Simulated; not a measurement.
Relaxed sheet of SiGe (a trial structure of the honeycomb type):

```xyz
2
Lattice="3.9206 0.0000 0.0000 -1.9603 3.3953 0.0000 0.0000 0.0000 28.0000" Properties=species:S:1:pos:R:3 pbc="T T F"
Si    0.0000    2.2635   14.2941
Ge    1.9603    1.1318   13.7059
```

The calculation used DFT PBE+D3(BJ), scalar-relativistic, plane waves, PAW. Plane waves to 420 eV, a k mesh through Γ of 12×12×1 on the computed 2-atom cell and Gaussian smearing (0.10 eV); no spin polarisation. No periodic images along c.

Atoms relax at each strain; stress is positive in compression. Unstrained: gap 7 meV, thickness 0.588 Å.

Under biaxial strain:

| strain (%) | ΔE (meV/cell) | σxx (N/m) | σyy (N/m) | gap | thickness (Å) |
| --- | --- | --- | --- | --- | --- |
| -4 | 113.9 | 3.66 | 3.66 | not resolved | 0.694 |
| -2 | 27.7 | 1.72 | 1.72 | not resolved | 0.638 |
| +2 | 25.6 | -1.48 | -1.48 | none (metal or semimetal) | 0.555 |
| +4 | ? | ? | ? | ? | ? |
| +7 | 270.9 | -3.85 | -3.85 | none (metal or semimetal) | 0.512 |

**Question.** Fill in the missing row.

**Answer.** ΔE (meV/cell): 97.9, σxx (N/m): -2.69, σyy (N/m): -2.69, gap: not resolved, thickness (Å): 0.536.

Gaps are read on the k points sampled, so a band crossing between them can be missed.

Wall times with 2 atoms in the input, where recorded: PBE+D3(BJ) relaxation (5 runs), 30 to 42 s each; PBE+D3(BJ) cell relaxation, 66 s. They ran on one thread (processor not recorded). This isn't a like-for-like benchmark. The program was a development build.
